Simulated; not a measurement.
# Relaxing TlCl in the zincblende type

First guess:

```
CELL_PARAMETERS angstrom
0.00000 3.07600 3.07600
3.07600 0.00000 3.07600
3.07600 3.07600 0.00000
ATOMIC_POSITIONS crystal
Tl 0.00000 0.00000 0.00000
Cl 0.25000 0.25000 0.25000
```

Computed with an electronic-structure code, DFT, PBE, PAW with the program's default frozen-core files, scalar-relativistic.

Cell and atoms relax within the symmetry of the start on a 9×9×9 k mesh with 0.05 eV Fermi–Dirac smearing.

The start is built from a prototype, known or not as a phase of this compound; the cutoff is 420 eV.

No spin–orbit coupling, which matters for the heavy atoms here.

What is the pressure of the first guess?

17.98 GPa.

What does it relax to?

a = 7.205 Å, b = 7.205 Å, c = 7.205 Å, α = 90.00°, β = 90.00°, γ = 90.00° (conventional cell), 46.75 Å³ per atom:
```
CELL_PARAMETERS angstrom
0.00000 3.60240 3.60240
3.60240 0.00000 3.60240
3.60240 3.60240 0.00000
ATOMIC_POSITIONS crystal
Tl 0.00000 0.00000 0.00000
Cl 0.25000 0.25000 0.25000
```

How much energy does the relaxation release?

639 meV/atom.

Cost: the run behind this (2 atoms in its input) took 19 s of wall time on one thread (processor not recorded). The program was a development build.
